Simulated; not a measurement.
# PtS (NiAs type): other levels of theory at one geometry

An exercise on one series of results from a longer session: the logs are not shown, and one member is left open.

Program: an electronic-structure code. Level of theory: DFT at several levels, plane waves, PAW. These are calculated values, not measurements.

1 further run of the same task is left out (it didn't finish). Runs told in other sessions of the task aren't counted.

## The system as given

Symmetry: P6_3/mmc, No. 194, hexagonal system. The conventional cell has a = 3.739 Å, b = 3.739 Å, c = 5.571 Å, α = 90.00°, β = 90.00°, γ = 120.00°. Pt (site symmetry -3m) has 6 S at 2.57 Å and 2 Pt at 2.79 Å in its first shell of neighbours. Around S (site symmetry -6m2) lie 6 Pt at 2.57 Å.

Structure file:

```cif
data_structure
_symmetry_space_group_name_H-M 'P 1'
_symmetry_Int_Tables_number 1
_cell_length_a 3.7389
_cell_length_b 3.7389
_cell_length_c 5.5710
_cell_angle_alpha 90.000
_cell_angle_beta 90.000
_cell_angle_gamma 120.000
_cell_volume 67.45
loop_
_atom_site_label
_atom_site_type_symbol
_atom_site_fract_x
_atom_site_fract_y
_atom_site_fract_z
_atom_site_occupancy
Pt1 Pt 0.00000 0.00000 0.00000 1
Pt2 Pt 0.00000 0.00000 0.50000 1
S1 S 0.33333 0.66667 0.25000 1
S2 S 0.66667 0.33333 0.75000 1
```

This cell comes from an earlier session at PBE: 16.862 Å³/atom at 0.01 GPa, on a 10×10×6 mesh, metallic, no moment left.

Levels to run: PBE+SOC, moments along [001]; r²SCAN; PBEsol; LDA. Hardware: 2 threads of AMD EPYC 9R45 (Zen 5), shared host.

The first run:

input.yaml reads:

```yaml
crystal:
  lattice:
    - [3.73894092, 0.0, 0.0]
    - [-1.86947046, 3.2380178199, 0.0]
    - [0.0, 0.0, 5.5709992036]
  atoms:
    - { symbol: Pt, position: [0.0, 0.0, 0.0], spin: 2.0, spin_axis: [0.0, 0.0, 1.0] }
    - { symbol: Pt, position: [0.0, 0.0, 0.5], spin: 2.0, spin_axis: [0.0, 0.0, 1.0] }
    - { symbol: S, position: [0.3333333333, 0.6666666667, 0.25] }
    - { symbol: S, position: [0.6666666667, 0.3333333333, 0.75] }
basis:
  ecutwfc: 420
  ecutrho_ratio: 4
kpoints:
  mp_grid: { grid: [10, 10, 6] }
hamiltonian:
  xc: pbe
scf:
  occupations: { method: gaussian, width: 0.05 }
output:
  forces: true
  stress: true
  eigenvalues: true
  populations: true
  dos: { projected: true, de: 0.02 }
  write_density: true
  write_potential: true
  elf: true
  volumetric_format: npy
magnetization:
  noncollinear: true
  spin_orbit: true
```

Launch:

```
$ dft run input.yaml --threads 2 --pin off --max-ram 2662MiB --backend cpu --events-out ev --progress --plain --runs-dir out
```

Among the steps run: PBE+SOC, moments along [001]; r²SCAN; PBEsol; LDA.

One table of the session follows, with a row left open; its other results are not shown here.

```
                       level  pressure (GPa)
                         PBE             0.0
                         LDA            -9.6
                      PBEsol            -6.6
PBE+SOC, moments along [001]               ?
                      r²SCAN            -2.7
```

**Question.** Estimate the row for PBE+SOC, moments along [001].

As computed: pressure (GPa): 0.3. In the column «pressure (GPa)» it is the highest.

Total energies of different levels have different zeros and can't be compared.

Limits of these values: Warnings in the runs' records: seeded moment not kept, stress scf threshold loose, stability check not made.

Run times: 5 timed runs behind this (inputs of 4 atoms) took 1.9 to 19 s of wall time each (median 10 s), on 2 threads of AMD EPYC 9R45 (Zen 5). Of these: LDA single point, 1.9 s; PBEsol single point, 2 s; r2SCAN single point, 10 s; PBE single point with spin-orbit coupling, 19 s. The times give a sense of scale, and aren't a controlled comparison. The machines were shared, so the times are rough. The program was a development build.
